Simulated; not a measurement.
Computed with an electronic-structure code, DFT PBE, scalar-relativistic, plane waves, PAW. All cells share a 420 eV cutoff and Γ-centred k meshes spaced at most about 0.3 Å⁻¹ (about 0.25 or finer for metals, 2π included). No spin polarisation.

Temperature and zero-point effects are left out.

Question: Order these relaxed structures of Ti3W2 by energy, lowest first, with the energy over the lowest of them.
A. Space group P6_3/mmc (No. 194), hexagonal, a = 2.821 Å, c = 24.218 Å. Ti on a site of symmetry 3m has 9 Ti at 2.82–2.86 Å and 3 W at 2.93 Å; Ti on a site of symmetry -6m2 has 6 Ti at 2.82 Å and 6 W at 2.93 Å; around W lie 6 W at 2.82 Å and 6 Ti at 2.93 Å.
B. Space group I4/mmm (No. 139), tetragonal, a = 3.149 Å, c = 16.863 Å. Ti on a site of symmetry 4/mmm is surrounded by 8 Ti at 2.87 Å, 4 Ti at 3.15 Å and 2 W at 3.45 Å; Ti on a site of symmetry 4mm has 4 W at 2.76 Å, 4 Ti at 2.87 Å, 4 Ti at 3.15 Å, 1 W at 3.17 Å and 1 Ti at 3.63 Å; around W lie 4 W at 2.71 Å, 4 Ti at 2.76 Å, 4 W at 3.15 Å, 1 Ti at 3.17 Å and 1 Ti at 3.45 Å.

Answer: B (0 meV/atom), A (211 meV/atom). Counting all near atoms (those within 1.25 times the shortest distance at each site; a plus sign parts nearer from farther groups; a slash parts the counts of unlike sites): B has Ti 13/14, W 8+5; A has Ti 12, W 12. Both come from invented guesses. The lowest form computed isn't among them: it has Ti and W ordered on bcc sites, space group R-3m (No. 166), 16.3 Å³/atom and lies 28 meV/atom below the best shown.

Spin–orbit coupling, which can matter for W, is left out. Cells relaxed within their symmetry can be saddle points. Some types were kept out of the candidates beforehand, so the set may lack a known form.
